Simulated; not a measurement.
## RbBH4: from a trial structure to a relaxed crystal

Level of theory: DFT PBE, scalar-relativistic, plane waves, PAW. Cutoff 420 eV, Γ-centred k mesh, Gaussian smearing, no spin polarisation in the final step.

The start puts RbBH4 on the sites of a reported NaAlF4 cell (Cmcm, No. 63), with Rb in place of Na, B in place of Al, H in place of F, at a guessed volume.

```
Rb B H
1.0
     1.89423   -7.84103    0.00000
     1.89423    7.84103    0.00000
     0.00000    0.00000    5.52648
Rb B H
2 2 8
Cartesian
  1.8942 -3.0062 1.3816
  1.8942 3.0062 4.1449
  1.8942 -6.5520 1.3816
  1.8942 6.5520 4.1449
  1.8942 -5.2190 2.7842
  1.8942 5.2190 0.0210
  1.8942 5.2190 2.7422
  1.8942 -5.2190 5.5055
  0.0000 0.0000 0.0000
  0.0000 0.0000 2.7632
  1.8942 1.2969 1.3816
  1.8942 -1.2969 4.1449
```

Cell and atoms relax at zero pressure; the relaxation can't lower the symmetry of the start. After a coarse first stage the cell is made exact in the group found at 0.06 Å.

Energies over the elements count from the elements' standard structures at the same level (H₂ as a molecule), with no empirical corrections.

**Question.** Describe the relaxed structure.

**Answer.** It keeps Cmcm (No. 63), but not the shape of the type it started on. Conventional cell: a = 3.278 Å, b = 13.038 Å, c = 5.628 Å. Rb has 9 H at 2.54–2.68 Å, 2 H at 2.85 Å and 2 H at 3.01 Å (next B at 3.27 Å); B is coordinated by 2 H at 1.23 Å; H on Wyckoff site f (4 atoms of the primitive cell) is coordinated by 1 B at 1.23 Å; H on Wyckoff site a (2 atoms of the primitive cell) is coordinated by 2 B at 1.91 Å and 2 H at 2.13 Å; H on Wyckoff site c (2 atoms of the primitive cell) has 2 B at 1.65 Å.

```cif
data_structure
_symmetry_space_group_name_H-M 'Cmcm'
_symmetry_Int_Tables_number 63
_cell_length_a 3.2783
_cell_length_b 13.0380
_cell_length_c 5.6275
_cell_angle_alpha 90.000
_cell_angle_beta 90.000
_cell_angle_gamma 90.000
_cell_volume 240.54
loop_
_atom_site_label
_atom_site_type_symbol
_atom_site_symmetry_multiplicity
_atom_site_Wyckoff_symbol
_atom_site_fract_x
_atom_site_fract_y
_atom_site_fract_z
_atom_site_occupancy
Rb1 Rb 4 c 0.50000 0.87904 0.25000 1
B1 B 4 c 0.50000 0.59922 0.25000 1
H1 H 8 f 0.50000 0.65974 0.41777 1
H2 H 4 a 0.00000 0.00000 0.00000 1
H3 H 4 c 0.00000 0.58470 0.25000 1
```

**Question.** What are its volume, energy, density and gap?

**Answer.** The volume per atom is 10.02 Å³, the density is 2.77 g/cm³ and the energy over the elements is 0.21 eV/atom. The gap on the 12×12×8 mesh is 0 eV (a metal).

The final run used a 12×12×8 mesh on its 12-atom cell and 0.10 eV smearing. The k mesh leaves about 4 meV/atom of noise in metals. Symmetry constrained the relaxation, so the result can be a saddle point.

Cost: 3 runs of about 4.9 core-minutes in all, on Intel Xeon Platinum 8375C (Ice Lake) (shared hosts).